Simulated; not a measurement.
GaSb as a honeycomb monolayer: a relaxation of cell and atoms in a plane-wave code (HSE06). The starting cell comes from a relaxation with r2SCAN.

Input file:
```yaml
crystal:
  lattice:
    - [4.3260952118, 0.0, 0.0]
    - [-2.1630476059, 3.7465083526, 0.0]
    - [0.0, 0.0, 24.6]
  atoms:
    - { symbol: Ga, position: [0.3333333333, 0.6666666667, 0.320217401] }
    - { symbol: Sb, position: [0.6666666667, 0.3333333333, 0.3464492656] }
  periodic: [true, true, false]
kpoints:
  mp_grid: { grid: [6, 6, 1] }
hamiltonian:
  xc: hse06
scf:
  occupations: { method: fermi_dirac, width: 0.02 }
relax:
  f_tol: 0.005
  cell: {}
```

It took 58 s on 1 × NVIDIA H100 80GB HBM3 with 2 threads of AMD EPYC 7R13 Processor (Zen 3) (shared host), load about 4.6 per core; peak host memory 3.5 GiB.

Task: What will the output look like, and what does it show?

Result: What the program printed (shortened):
```
Pseudopotential: Ga, paw, valence charge 13, recommended cutoff 420 eV (normal)
Pseudopotential: Sb, paw, valence charge 15, recommended cutoff 420 eV (normal)
Functional definition: HSE06
Crystal: 2 atoms, lattice volume = 398.711 Å³
Basis set: ecut = 420 eV, 7781 PW (Γ)
Bands: 18, of which v1, the nominal top of the filled ones, is band 14 counted from 1 (13 counted from 0)
Symmetry: 6 space group operations
Space group: P3m1 (ITA 156)
k-points: 7 of 36 (time reversal used)
Exchange kernel: α = 0.2500, screened, ω = 0.2079 Å⁻¹, Wigner–Seitz truncation, v(0) = 1046.8522 eV·Å³, q-mesh 6×6×1
preconditioner: auto → none  [insulator: Δε(μ)=1.542 eV  σ=0.020 eV  ℏωp=5.3 eV]
relax step 1: F+E_penalty+E_count = -10271.77802839 eV  max|allowed force component| = 1.052e-2 eV/Å  Δτ_max = 0.0000 Å  P = +0.115 N/m  Ω = 398.711 Å³
relax step 2: F+E_penalty+E_count = -10271.77816905 eV  max|allowed force component| = 3.021e-4 eV/Å  Δτ_max = 0.0006 Å  P = +0.029 N/m  Ω = 399.712 Å³
relax step 3: F+E_penalty+E_count = -10271.77822170 eV  max|allowed force component| = 3.162e-4 eV/Å  Δτ_max = 0.0000 Å  P = +0.029 N/m  Ω = 399.712 Å³  (SCF on a basis re-selected at this cell)
hybrid SCF converged: 2 outer / 8 inner (+0 warm-up)
Free energy (F): -10271.778222 eV
Fermi energy:    -4.466628 eV
--- 2D stress c σ (N/m, compression-positive) ---
        0.028626       0.000000       0.000000
        0.000000       0.028626       0.000000
        0.000000       0.000000       0.000000
  P = ½ c Tr σ = 0.0286 N/m
--- Relaxed structure (2 steps of the walk, 2 accepted, 1 SCFs on fresh bases) ---
  F+E_penalty+E_count = -10271.77822170 eV   max|allowed force component| = 3.162e-4 eV/Å
  cell:  # Å, volume = 399.7117 Å³
    - [4.331522, 0.000000, 0.000000]
    - [-2.165761, 3.751208, 0.000000]
    - [0.000000, 0.000000, 24.600000]
  atoms:
    - { symbol: Ga, position: [0.333333, 0.666667, 0.320194] }
    - { symbol: Sb, position: [0.666667, 0.333333, 0.346473] }
```
The trailing digits, and the zero of the energies, depend on the potentials and thresholds.

In 2 steps the area changed by +0.3 %; between the first SCF and the last, each on a basis chosen for its cell, the energy fell by 0.1 meV an atom. At the end: the sheet's in-plane cell has a = 4.332 Å, b = 4.332 Å (γ = 120.0°), and its outermost atoms lie 0.65 Å apart along the normal. Around Ga lie 3 Sb at 2.58 Å; around Sb lie 3 Ga at 2.58 Å.

The structure was generated, not taken from experiment, and needn't be the ground state; spin polarisation is off.
